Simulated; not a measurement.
A plane-wave run on CdSb2Te4

input.yaml

```yaml
crystal:
  lattice:
    - [0.014267, 6.383126, 0.042408]
    - [6.440915, 0.014267, 0.075354]
    - [3.154562, 3.157597, -6.121726]
  atoms:
    - { symbol: Cd, position: [0.009355, 0.006898, 0.008608], spin: 0.1429 }
    - { symbol: Sb, position: [0.718505, 0.29209, 0.537929], spin: 0.1429 }
    - { symbol: Sb, position: [0.482881, 0.55272, 0.949998], spin: 0.1429 }
    - { symbol: Te, position: [0.38789, 0.375996, 0.753965], spin: 0.1429 }
    - { symbol: Te, position: [0.575793, 0.093275, 0.291772], spin: 0.1429 }
    - { symbol: Te, position: [0.917051, 0.87199, 0.724697], spin: 0.1429 }
    - { symbol: Te, position: [0.12656, 0.549574, 0.294528], spin: 0.1429 }
kpoints:
  mp_grid: { grid: [3, 3, 3], shift: [0.0, 0.0, 0.0] }
magnetization:
  spin_polarized: true
scf:
  occupations: { method: fermi_dirac, width: 0.0493 }
  lower_state_search: "off"
  max_iter: 200
hamiltonian:
  pseudopotentials: { kind: paw }
  xc: pbe
basis:
  ecutwfc: 420
  fft_grid_basis: typed
total_charge: 1.0
output:
  forces: true
  stress: true
  eigenvalues: true
  bader: true
  populations: true
  elf: true
  write_potential: true
  volumetric_format: npy
  dos:
    e_range: [-12, 8]
    de: 0.05
    projected: { site_lists: { Cd: [Cd], Sb: [Sb], Te: [Te] } }
checkpoint:
  read: saved_state
```

The saved state is an earlier solution for the same cell, perhaps on another mesh. The state carries no moments; the state need not be the lowest.

Output (shortened):

```
Pseudopotentials: kind: paw
Pseudopotential: Cd, paw, valence charge 20, recommended cutoff 420 eV (normal), Cd.paw
Pseudopotential: Sb, paw, valence charge 15, recommended cutoff 420 eV (normal), Sb.paw
Pseudopotential: Te, paw, valence charge 16, recommended cutoff 420 eV (normal), Te.paw
Functional definition: PBE
  exchange = pbe_x(kappa = kappa, mu = beta*pi^2/3)
  correlation = pbe_c(beta = beta)
Crystal: 7 atoms, lattice volume = 254.057 Å³
Basis set: ecut = 420 eV, 4943 PW (Γ), exchange–correlation on 90×90×108 points (8 copies of the dense FFT grid, shifted against one another)
Bands: 69, of which v1, the nominal top of the filled ones, is band 57 counted from 1 (56 counted from 0)
Symmetry: 1 space group operations
Space group: P1 (ITA 1), of the structure as read, at distance tolerance 6.3e-5 Å
Magnetic group: BNS 1.1 (UNI 1), of the structure as read, at distance tolerance 6.3e-5 Å
k-points: 14 of 27 (time reversal used)
Initial density: read from a saved state, or passed on in memory by an earlier SCF of this step, an earlier step, the calling program or the single point that the run made first
Starting moments: Σ|m| = 1.0003 μB on 7 of 7 sites; this step starts from the density that it was given
Functional: x = pbe(κ = 0.804, μ = 0.2195), c = pbe(β = 0.0667)
Magnetization:  0.0000 μB (56.5000 up, 56.5000 down)
Absolute magnetization: 0.0000 μB (∫|ρ↑−ρ↓|, with the PAW one-centre terms)
Spin contamination: 0.0000 ħ² per cell (⟨S²⟩ above its minimum at these occupations)
Per-site moments (μB) at R_I (Å): [(-1.866e-8, 1.1431), (-3.192e-9, 0.9485), (-1.503e-7, 1.0102), (-1.400e-9, 0.9485), (-2.973e-7, 1.2121), (4.165e-7, 1.1748), (1.358e-7, 1.0532)]
Free energy (F): -49146.2587 eV
Harris-Foulkes:  -49146.2587 eV  (|F-HF|=2.18e-9)
Internal energy: -49146.2228 eV  (E = F + TS)
E sigma→0 (E₀):  -49146.2408 eV
Entropy (-TS):   -0.0359 eV (-5.134 meV/atom)
Fermi energy:    7.6345 eV
--- Forces (eV/Å), atoms counted from 1 ---
  atom   1  Cd    -0.5174    -0.7298    -0.9759
  atom   2  Sb    -6.6686     3.7482     3.7042
  atom   3  Sb     2.4812     3.6676    -1.7987
  atom   4  Te     1.7920    -8.0187    -2.1912
  atom   5  Te     0.1916    -0.0394     0.5349
  atom   6  Te     0.2592     0.7006     0.6528
  atom   7  Te     2.4620     0.6716     0.0737
--- Stress (GPa, compression-positive) ---
        9.1005       0.3014      -7.0780
        0.3014      11.2116       8.4203
       -7.0780       8.4203      11.6516
  P = ⅓ Tr σ = 10.6546 GPa (106.546 kbar)
--- Löwdin populations: 7 sites ---
  site symbol       q [e]    m [muB]
     0     Cd     18.9182     0.0000
     1     Sb     14.5601     0.0000
     2     Sb     14.5985     0.0000
     3     Te     15.9030     0.0000
     4     Te     16.2205     0.0000
     5     Te     16.1877     0.0000
     6     Te     16.0950     0.0000
  spilling = 0.0046 (of n_electrons = 113.0000)
--- Bader charges: 7 sites ---
  site symbol  charge [e]  shift [e]    m [muB]
     0     Cd      0.5537     0.0004     0.0000
     1     Sb      0.5689     0.0006     0.0000
     2     Sb      0.5889     0.0011     0.0000
     3     Te     -0.1317     0.0009     0.0000
     4     Te     -0.1842     0.0000     0.0000
     5     Te     -0.1954     0.0001     0.0000
     6     Te     -0.2001     0.0011     0.0000
```

Origin: a cell with some sites substituted, so it need not be a known compound. Caveats: the k mesh is coarse if the cell is a metal; atoms or cell far from equilibrium; charged cell with a uniform background.

Timing: the run behind this (7 atoms in its input) took 98 s of wall time on one thread (processor not recorded). The program was a development build.
